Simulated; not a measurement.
# TaF4: a bulk modulus from differences

The cell was found from a structure generator's guess, not taken from experiment.

Theory: DFT PBE, scalar-relativistic, plane waves, PAW. Settings of the last relaxation (10-atom cell): 420 eV, 6×4×10 k points, Gaussian smearing of 0.10 eV, no spin polarisation.

```xyz
10
Lattice="5.6014 0.0000 0.0000 0.0000 10.7965 0.0000 0.0000 0.0000 2.8576" Properties=species:S:1:pos:R:3 pbc="T T T"
Ta    0.0000    0.0000    0.0000
Ta    2.8007    5.3982    0.0000
F     4.3464    4.3338    0.0000
F     1.5457    1.0645    0.0000
F     3.6721    6.6645    1.4288
F     4.7300    1.2663    1.4288
F     0.8714    9.5302    1.4288
F     1.9293    4.1319    1.4288
F     4.0557    9.7320    0.0000
F     1.2550    6.4627    0.0000
```

The cell was set to several volumes, with shape and atoms relaxed at each where symmetry leaves them free. Pressure is positive in compression, and energies count from the lowest row. No row has a gap on its mesh.

| row | V (Å³/atom) | P (GPa) | ΔE (meV/atom) |
| --- | --- | --- | --- |
| 1 | 15.208 | 0.84 | 4.1 |
| 2 | 15.726 | 0.53 | 2.1 |
| 3 | 16.245 | ? | ? |
| 4 | 16.763 | 0.13 | 0.2 |
| 5 | 17.282 | 0.02 | 0.0 |
| 6 | 17.800 | -0.07 | 0.0 |
| 7 | 18.318 | -0.15 | 0.3 |

Question: Find B = −V·ΔP/ΔV from rows 4 and 6 and from rows 1 and 2, and from the two its slope B′ and its value B0 at zero pressure.

Answer: Rows 4 and 6 give −(16.763 + 17.800)/2 × (-0.07 − (0.13))/(17.800 − 16.763) = 3.3 GPa at a mean pressure of 0.03 GPa. Rows 1 and 2 give −(15.208 + 15.726)/2 × (0.53 − (0.84))/(15.726 − 15.208) = 9.3 GPa at a mean pressure of 0.69 GPa. So B′ = (9.3 − 3.3)/(0.69 − (0.03)) = 9.09 and B0 = 3.3 − 9.09 × (0.03) = 3.0 GPa. A third-order Birch–Murnaghan fit to all the energies gives B0 = 2.5 GPa and B′ = 15.0.

Question: Estimate the pressure and energy of row 3.

Answer: From row 5, V0 = 17.282 × (1 + (0.02)/3.0) = 17.397 Å³/atom. Murnaghan's form P = (B0/B′)·[(V0/V)^B′ − 1] gives (3.0/9.09) × [(17.397/16.245)^9.09 − 1] = 0.29 GPa; the computed pressure is 0.28 GPa, so the estimate is off by +0.01 GPa. The work of compression from row 4, with the mean of the two pressures, gives ΔE = 0.2 + (0.29 + 0.13)/2 × (16.763 − 16.245)/160.2 × 1000 = 0.9 meV/atom (1 eV/Å³ = 160.2 GPa); the computed value is 0.8 meV/atom.

Weakly bound directions are ill-defined at this level, which has no dispersion term. Spin–orbit coupling, which can matter for Ta, is left out. All volumes keep the k mesh of the relaxed cell. A later test with randomly moved atoms came back to the same energy, though modes that don't fit the test's cell weren't probed.

Wall times with 10 atoms in the input, where recorded: PBE cell relaxation (2 runs), 68 to 92 s each; PBE fixed-volume relaxation (6 runs), 2 to 3.1 min each. They ran on one thread of Arm Neoverse V2. Launch command: `dft run input.yaml --threads 1 --pin off --max-ram 2560MiB --backend cpu --events-out ev --progress --plain --runs-dir out`. This isn't a like-for-like benchmark. The hosts were shared, so the times are rough. The program was a development build.
